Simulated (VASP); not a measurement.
# Cu2O: single point with PBE

Cu2O:

```
Cu O
1.0
     0.00000    2.58470    2.58470
     2.58470    0.00000    2.58470
     2.58470    2.58470    0.00000
Cu O
2 1
Direct
  0.25000 0.25000 0.25000
  0.75000 0.75000 0.75000
  0.00000 0.00000 0.00000
```

The cell was built by a generator and needn't be a form met in nature.

The cell isn't the ideal one: species swapped into the TiF2 type (Fm-3m, No. 225).

```
Program             : VASP 6.6.1
Task                : single point
Functional          : PBE
Potentials or basis : VASP PAW PBE potentials, release 64 (Cu, O)
Cutoff              : 520 eV
k mesh              : 16 × 16 × 16
Occupations         : gaussian, width 0.1 eV
Spin                : no spin polarisation
```

```yaml
Pressure: 0.1 GPa
Band_gap_on_the_k_mesh: none (metal or under the smearing width)
```

Levels at points of the mesh, in eV from the Fermi level:
```csv
k point,band 12,band 13,band 14,band 15,band 16,band 17
"(0.00, 0.00, 0.00)",-0.38,-0.06,-0.06,-0.06,7.78,7.78
"(0.50, 0.00, 0.00)",-1.19,0.00,0.00,0.78,3.71,8.90
"(0.50, 0.50, 0.00)",-0.80,-0.58,-0.41,2.27,5.13,6.14
```

Wall time 91 s on 1 thread of Intel(R) Xeon(R) Platinum 8488C (Sapphire Rapids), with other jobs on the host, peak memory 0.21 GiB.

Caveat: the run has no spin polarisation; semilocal functionals often make such compounds metallic where correlation or magnetic order opens a gap, which also shifts bond lengths.
